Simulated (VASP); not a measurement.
# TaS2 in VASP: single point with PBE

Aim: the single point of TaS2 with PBE.

Program: VASP 6.6.1. These are calculated values, not measurements. Logs are shortened: lines on timing, memory, paths and dates and some standing lists are left out, and cuts for length are marked.

## (1) Starting point

The cell holds a sheet with vacuum, 3 atoms: a = 3.318 Å, b = 3.318 Å, c = 19.130 Å, α = 90.00°, β = 90.00°, γ = 120.00°.

The cell was built by a generator and needn't be a form met in nature.

## (2) Single point, PBE

Input file INCAR:

```
SYSTEM = TaS2
ALGO     = Normal         ! electronic algorithm
DIPOL    = 0.5 0.5 0.500
EDIFF    = 1E-6           ! SCF threshold, eV
ENCUT    = 520            ! plane-wave cutoff, eV
GGA      = PE             ! functional
IDIPOL   = 3            
ISIF     = 2              ! what is computed and relaxed
ISMEAR   = 0              ! smearing method
LASPH    = .True.         ! aspherical terms in the spheres
LCHARG   = .False.        ! write CHGCAR
LDIPOL   = .True.       
LREAL    = .False.        ! projectors in reciprocal space
LWAVE    = .False.        ! write WAVECAR
NBANDS   = 18             ! bands
NELM     = 100            ! most SCF steps
PREC     = Accurate       ! precision mode
SIGMA    = 0.08           ! smearing width, eV
```

Input file KPOINTS:

```
k-points
0
Gamma
  12 12 1
  0 0 0
```

Input file POSCAR:

```
TaS2
1.0
    3.3178010484      0.0000000000      0.0000000000
   -1.6589005242      2.8732999926      0.0000000000
    0.0000000000      0.0000000000     19.1295207652
S Ta
2 1
Direct
    0.6666666667      0.3333333333      0.4182017991
    0.6666666667      0.3333333333      0.5817982009
    0.3333333333      0.6666666667      0.5000000000
```

Potentials or basis: VASP PAW PBE potentials, release 64 (S, Ta_pv).

The run is started by

```
$ cat potpaw_PBE.64/S/POTCAR potpaw_PBE.64/Ta_pv/POTCAR > POTCAR
$ mpirun -np 1 vasp_std > vasp.out
```

OUTCAR:

```text
SYSTEM = TaS2
   EDIFF = 1E-6
   ENCUT = 520
   GGA = PE
   ISIF = 2
   ISMEAR = 0
   LASPH = .True.
   LREAL = .False.
   NELM = 100
   PREC = Accurate

 ion  position               nearest neighbor table
   1  0.667  0.333  0.418-   3 2.47   3 2.47   3 2.47
   2  0.667  0.333  0.582-   3 2.47   3 2.47   3 2.47
   3  0.333  0.667  0.500-   1 2.47   2 2.47   1 2.47   2 2.47   1 2.47   2 2.47

  LATTYP: Found a hexagonal cell.
 ALAT       =     3.3178010484
 C/A-ratio  =     5.7657226838

  Lattice vectors:

 A1 = (   3.3178010484,   0.0000000000,   0.0000000000)
 A2 = (  -1.6589005242,   2.8732999926,   0.0000000000)
 A3 = (   0.0000000000,   0.0000000000,  19.1295207652)

Analysis of symmetry for initial positions (statically):
=====================================================================
 Subroutine PRICEL returns:
 Original cell was already a primitive cell.

 Routine SETGRP: Setting up the symmetry group for a
 hexagonal supercell.

 Subroutine GETGRP returns: Found 12 space group operations
 (whereof 12 operations were pure point group operations)
 out of a pool of 24 trial point group operations.

The static configuration has the point symmetry D_3h.

Analysis of symmetry for dynamics (positions and initial velocities):
=====================================================================
 Subroutine PRICEL returns:
 Original cell was already a primitive cell.

 Routine SETGRP: Setting up the symmetry group for a
 hexagonal supercell.

 Subroutine GETGRP returns: Found 12 space group operations
 (whereof 12 operations were pure point group operations)
 out of a pool of 24 trial point group operations.

The dynamic configuration has the point symmetry D_3h.

 Subroutine INISYM returns: Found 12 space group operations
 (whereof 12 operations are pure point group operations),
 and found     1 'primitive' translations

----------------------------------------------------------------------------------------

                                     Primitive cell

  volume of cell :     182.3624

  direct lattice vectors                    reciprocal lattice vectors
     3.317801048  0.000000000  0.000000000     0.301404450  0.174015940  0.000000000
    -1.658900524  2.873299993  0.000000000     0.000000000  0.348031881  0.000000000
     0.000000000  0.000000000 19.129520765     0.000000000  0.000000000  0.052275225

  length of vectors
     3.317801048  3.317801048 19.129520765     0.348031881  0.348031881  0.052275225

  position of ions in fractional coordinates (direct lattice)
     0.666666667  0.333333333  0.418201799
     0.666666667  0.333333333  0.581798201
     0.333333333  0.666666667  0.500000000

  ion indices of the primitive-cell ions
   primitive index   ion index
                 1           1
                 2           2
                 3           3

----------------------------------------------------------------------------------------

 KPOINTS: k-points

Automatic generation of k-mesh.
 Grid dimensions read from file:
 generate k-points for:   12   12    1

 Generating k-lattice:

  Cartesian coordinates                     Fractional coordinates (reciprocal lattice)
     0.025117037  0.014501328  0.000000000     0.083333333  0.000000000  0.000000000
     0.000000000  0.029002657  0.000000000     0.000000000  0.083333333  0.000000000
     0.000000000  0.000000000  0.052275225     0.000000000  0.000000000  1.000000000

  Length of vectors
     0.029002657  0.029002657  0.052275225

  Shift w.r.t. Gamma in fractional coordinates (k-lattice)
     0.000000000  0.000000000  0.000000000

 Subroutine IBZKPT returns following result:
 ===========================================

 Found     19 irreducible k-points:

 Following reciprocal coordinates:
            Coordinates               Weight
  0.000000  0.000000  0.000000      1.000000
  0.083333 -0.000000  0.000000      6.000000
  0.166667  0.000000  0.000000      6.000000
  0.250000  0.000000  0.000000      6.000000
  0.333333  0.000000  0.000000      6.000000
  0.416667  0.000000  0.000000      6.000000
[... 11 lines left out ...]
  0.333333  0.250000  0.000000     12.000000
  0.333333  0.333333  0.000000      2.000000
   k-points           NKPTS =     19   k-points in BZ     NKDIM =     19   number of bands    NBANDS=     18
   number of dos      NEDOS =    301   number of ions     NIONS =      3
   total plane-waves  NPLWV = 112896
   dimension x,y,z NGX =    28 NGY =   28 NGZ =  144
   dimension x,y,z NGXF=    56 NGYF=   56 NGZF=  288
   ions per type =               2   1
   NGX,Y,Z   is equivalent  to a cutoff of  14.03, 14.03, 12.51 a.u.
   NGXF,Y,Z  is equivalent  to a cutoff of  28.06, 28.06, 25.03 a.u.
 SYSTEM =  TaS2
   PREC   = accura    normal or accurate (medium, high low for compatibility)
   ISTART =      0    job   : 0-new  1-cont  2-samecut
   ICHARG =      2    charge: 1-file 2-atom 10-const
   ISPIN  =      1    spin polarized calculation?
   LNONCOLLINEAR =      F non collinear calculations
   LSORBIT =      F    spin-orbit coupling
   LASPH  =      T    aspherical Exc in radial PAW
   ENCUT  =  520.0 eV  38.22 Ry    6.18 a.u.   6.17  6.17 35.57*2*pi/ulx,y,z
   NELM   =    100;   NELMIN=  2; NELMDL= -5     # of ELM steps
   EDIFF  = 0.1E-05   stopping-criterion for ELM
   LREAL  =      F    real-space projection
   EDIFFG = 0.1E-04   stopping-criterion for IOM
   NSW    =      0    number of steps for IOM
   IBRION =     -1    ionic relax: 0-MD 1-quasi-New 2-CG
   NFREE  =      0    steps in history (QN), initial steepest desc. (CG)
   ISIF   =      2    stress and relaxation
   ISYM   =      2    0-nonsym 1-usesym 2-fastsym
   POTIM  = 0.5000    time-step for ionic-motion
   TEBEG  =    0.0;   TEEND  =   0.0 temperature during run
   PSTRESS=    0.0 pullay stress
   NELECT =      23.0000    total number of electrons
   NUPDOWN=      -1.0000    fix difference up-down
   EMIN   =  10.00;   EMAX   =-10.00  energy-range for DOS
   EFERMI =   0.00;   METHOD = LEGACY
   ISMEAR =     0;   SIGMA  =   0.08  broadening in eV -4-tet -1-fermi 0-gaus
   EFERMI_NEDOS =   21; number of points for ismear=-14 and -15
   IALGO  =     38    algorithm
   IMIX   =      4    mixing-type and parameters
     AMIX     =   0.40;   BMIX     =  1.00
     AMIX_MAG =   1.60;   BMIX_MAG =  1.00
  volume/ion in A,a.u.               =      60.79       410.21
  Fermi-wavevector in a.u.,A,eV,Ry     =   0.820992  1.551450  9.170708  0.674028
  Thomas-Fermi vector in A             =   1.932072
   LORBIT       =      0    0 simple, 1 ext, 2 COOP (PROOUT), +10 PAW based schemes
   GGA     = PE    functional components
   LHFCALC =     F    Hartree Fock is set to
   AEXX    =    0.0000 exact exchange contribution
   IVDW    =     0    specifies the selected vdW correction
   LEPSILON=     F    determine dielectric tensor
   LRPA    =     F    only Hartree local field effects (RPA)
 non-spin polarized calculation
 Gauss-broadening in eV      SIGMA  =   0.08
  energy-cutoff  :      520.00
  volume of cell :      182.36
 maximum number of plane-waves:      4940
 NGX is ok and might be reduce to    28
   NGX = 13   NGY = 13   NGZ = 71

 number of electron      22.9999997 magnetization

 dipolmoment           0.000000      0.000000      0.000000 electrons x Angstroem

 Free energy of the ion-electron system (eV)
  ---------------------------------------------------
  ext. energy  EPLUGINS =         0.00000000
  ---------------------------------------------------
  free energy    TOTEN  =       -23.21578297 eV

  energy without entropy =      -23.20894203  energy(sigma->0) =      -23.21236250

 E-fermi :  -2.5317     XC(G=0):  -3.8446

 val. band max:       -2.5816320615   @ k =   0.1667   0.1667   0.0000
 cond. band min:      -2.5176652523   @ k =   0.2500   0.0000   0.0000
 fundamental gap:      0.0639668092
 Fermi energy:        -2.5317347734

 k-point     1 :       0.0000    0.0000    0.0000
  band No.  band energies     occupation
      1     -37.0486      2.00000
      2     -36.9294      2.00000
      3     -36.9294      2.00000
      4     -16.5792      2.00000
      5     -15.0151      2.00000
      6      -8.1449      2.00000
[... 10 lines left out ...]
     17       2.1714      0.00000
     18       3.1109      0.00000

 k-point     2 :       0.0833   -0.0000    0.0000
  band No.  band energies     occupation
      1     -37.0446      2.00000
      2     -36.9509      2.00000
      3     -36.9343      2.00000
      4     -16.4799      2.00000
      5     -14.9850      2.00000
      6      -8.0239      2.00000
[... 10 lines left out ...]
     17       2.6072      0.00000
     18       3.2581      0.00000

 k-point     3 :       0.1667    0.0000    0.0000
  band No.  band energies     occupation
      1     -37.0336      2.00000
      2     -37.0090      2.00000
      3     -36.9477      2.00000
      4     -16.1991      2.00000
      5     -14.9003      2.00000
      6      -7.6951      2.00000
[... 10 lines left out ...]
     17       3.3300      0.00000
     18       3.6249      0.00000

 k-point     4 :       0.2500    0.0000    0.0000
  band No.  band energies     occupation
      1     -37.0873      2.00000
      2     -37.0186      2.00000
      3     -36.9659      2.00000
      4     -15.7882      2.00000
      5     -14.7771      2.00000
      6      -7.3507      2.00000
[... 10 lines left out ...]
     17       3.9036      0.00000
     18       4.1855      0.00000

 k-point     5 :       0.3333    0.0000    0.0000
  band No.  band energies     occupation
      1     -37.1644      2.00000
      2     -37.0035      2.00000
      3     -36.9840      2.00000
      4     -15.3352      2.00000
      5     -14.6439      2.00000
      6      -7.6515      2.00000
[... 10 lines left out ...]
     17       4.1924      0.00000
     18       4.8392      0.00000

 k-point     6 :       0.4167    0.0000    0.0000
  band No.  band energies     occupation
      1     -37.2201      2.00000
      2     -36.9973      2.00000
      3     -36.9924      2.00000
      4     -14.9660      2.00000
      5     -14.5388      2.00000
      6      -8.1078      2.00000
[... 202 lines left out ...]
 k-point    16 :       0.4167    0.1667    0.0000
  band No.  band energies     occupation
      1     -37.2152      2.00000
      2     -37.0507      2.00000
      3     -36.9849      2.00000
      4     -14.7069      2.00000
      5     -14.4460      2.00000
      6      -7.9060      2.00000
[... 10 lines left out ...]
     17       3.5468      0.00000
     18       6.1316      0.00000

 k-point    17 :       0.2500    0.2500    0.0000
  band No.  band energies     occupation
      1     -37.1834      2.00000
      2     -37.0610      2.00000
      3     -36.9884      2.00000
      4     -14.8390      2.00000
      5     -14.4800      2.00000
      6      -7.5617      2.00000
[... 10 lines left out ...]
     17       4.6172      0.00000
     18       5.5749      0.00000

 k-point    18 :       0.3333    0.2500    0.0000
  band No.  band energies     occupation
      1     -37.1873      2.00000
      2     -37.0920      2.00000
      3     -36.9829      2.00000
      4     -14.6414      2.00000
      5     -14.4143      2.00000
      6      -7.5178      2.00000
[... 10 lines left out ...]
     17       4.2057      0.00000
     18       5.4018      0.00000

 k-point    19 :       0.3333    0.3333    0.0000
  band No.  band energies     occupation
      1     -37.1643      2.00000
      2     -37.1281      2.00000
      3     -36.9808      2.00000
      4     -14.5697      2.00000
      5     -14.3865      2.00000
      6      -7.5076      2.00000
[... 10 lines left out ...]
     17       4.5401      0.00000
     18       4.7502      0.00000

------------------------ aborting loop because EDIFF is reached ----------------------------------------

 vacuum level on the upper side and lower side of the slab       (xc-potential included)        -0.133        -0.133

  FORCE on cell =-STRESS in cart. coord.  units (eV):
  Direction    XX          YY          ZZ          XY          YZ          ZX
  --------------------------------------------------------------------------------------
  -------------------------------------------------------------------------------------
  Total        0.7425055      0.7425055      0.3094544      0.0000000      0.0000000     -0.0000000
  in kB        6.5234128      6.5234128      2.7187661      0.0000000      0.0000000     -0.0000000
  external PRESSURE =       5.2551972 kB  Pullay stress =       0.0000000 kB

 VOLUME and BASIS-vectors are now :
 -----------------------------------------------------------------------------
  energy-cutoff  :      520.00
  volume of cell :      182.36
      direct lattice vectors                 reciprocal lattice vectors
     3.317801048  0.000000000  0.000000000     0.301404450  0.174015940  0.000000000
    -1.658900524  2.873299993  0.000000000     0.000000000  0.348031881  0.000000000
     0.000000000  0.000000000 19.129520765     0.000000000  0.000000000  0.052275225

 POSITION                                       TOTAL-FORCE (eV/Angst)
 -----------------------------------------------------------------------------------
      1.65890      0.95777      8.00000        -0.000000      0.000000     -0.106042
      1.65890      0.95777     11.12952        -0.000000     -0.000000      0.106042
     -0.00000      1.91553      9.56476         0.000000     -0.000000      0.000000
 -----------------------------------------------------------------------------------
    total drift:                               -0.000000      0.000000      0.000000

  FREE ENERGIE OF THE ION-ELECTRON SYSTEM (eV)
  ---------------------------------------------------
  free  energy   TOTEN  =       -23.2157829700 eV

  energy  without entropy=      -23.2089420252  energy(sigma->0) =      -23.21236250

 vacuum level on the upper side and lower side of the slab         3.279         3.279
```

It took 1.8 min on 1 thread of Intel Xeon Platinum 8259CL at 2.50GHz (Skylake/Cascade Lake), shared host; peak memory 0.33 GiB.

What came out:

- Free energy: -23.2158 eV
- Largest force: 0.106 eV/Å
- Band gap on the k mesh: none (metal or under the smearing width)

Forces on the atoms (eV/Å):
```
S    0.000  0.000 -0.106
S    0.000  0.000  0.106
Ta   0.000  0.000  0.000
```

Levels at points of the mesh, in eV from the Fermi level:
| k point | band 9 | band 10 | band 11 | band 12 | band 13 | band 14 |
| --- | --- | --- | --- | --- | --- | --- |
| (0.00, 0.00, 0.00) | -1.57 | -1.27 | -1.27 | 1.00 | 3.30 | 3.30 |
| (0.50, 0.00, 0.00) | -2.89 | -1.58 | -1.22 | -0.27 | 3.69 | 4.06 |

The run has no spin-orbit coupling, so splittings on Ta are missing.
